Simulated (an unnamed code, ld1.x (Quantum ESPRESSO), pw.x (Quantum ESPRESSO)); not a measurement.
## What a changed setting does to a pw.x run (bcc As)

Potential: ultrasoft, ld1.x (Quantum ESPRESSO) 7.5, LDA (PW92); core [Ar] 3d10, reference 4s1.5 4p3.5; waves: 4s (bound): rcut 1.42, rcutus 1.76 bohr; 4s channel at -0.2 Ry: rcut 1.42, rcutus 1.76 bohr; 4p (bound): rcut 2.00, rcutus 2.70 bohr; 4p channel at 0.95 Ry: rcut 2.00, rcutus 2.70 bohr; 4d channel at 0.25 Ry: rcut 1.88, rcutus 2.58 bohr; 4d channel at 2.35 Ry: rcut 1.88, rcutus 2.58 bohr; local part: all-electron potential smoothed inside 1.46 bohr (lloc = -1); core correction: Bessel-smoothed model core inside 1.55 bohr; augmentation: built from norm-conserving waves at rcut, not smoothed further.

The reference run (k-mesh 14³, cutoffs 40/600 Ry, Fermi–Dirac 0.01 Ry, mixing_beta 0.4, conv_thr 1e-9, no spin) gives -0.02 GPa at 17.854 Å³/atom, where all-electron LAPW gives 0.14 GPa. This run, with its own iteration cap, changes smearing to fermi, a wrong or extreme entry chosen on purpose.

```
&control
  calculation='scf', prefix='x', pseudo_dir='./', outdir='./tmp', tstress=.true., disk_io='none'
/
&system
  ibrav=0, nat=1, ntyp=1, ecutwfc=40, ecutrho=600, nbnd=9,
  occupations='smearing', smearing='fermi', degauss=0.01
/
&electrons
  conv_thr=1e-09, mixing_beta=0.4, electron_maxstep=70
/
ATOMIC_SPECIES
As 1.0 As.UPF
CELL_PARAMETERS angstrom
  -1.64648778 1.64648778 1.64648778
  1.64648778 -1.64648778 1.64648778
  1.64648778 1.64648778 -1.64648778
ATOMIC_POSITIONS crystal
As 0.0000 0.0000 0.0000
K_POINTS automatic
14 14 14 0 0 0
```

```bash
pw.x < As.scf.in > As.scf.out
```

Problem. How does the run end?

Solution. It stops with "set_occupations: smearing fermi unknown".

```
Error in routine  set_occupations (1):
      smearing fermi unknown
```

One of the runs behind this took 1.9 s of wall time on one thread of Arm Neoverse V1. The host was shared with other jobs, which can slow a run.
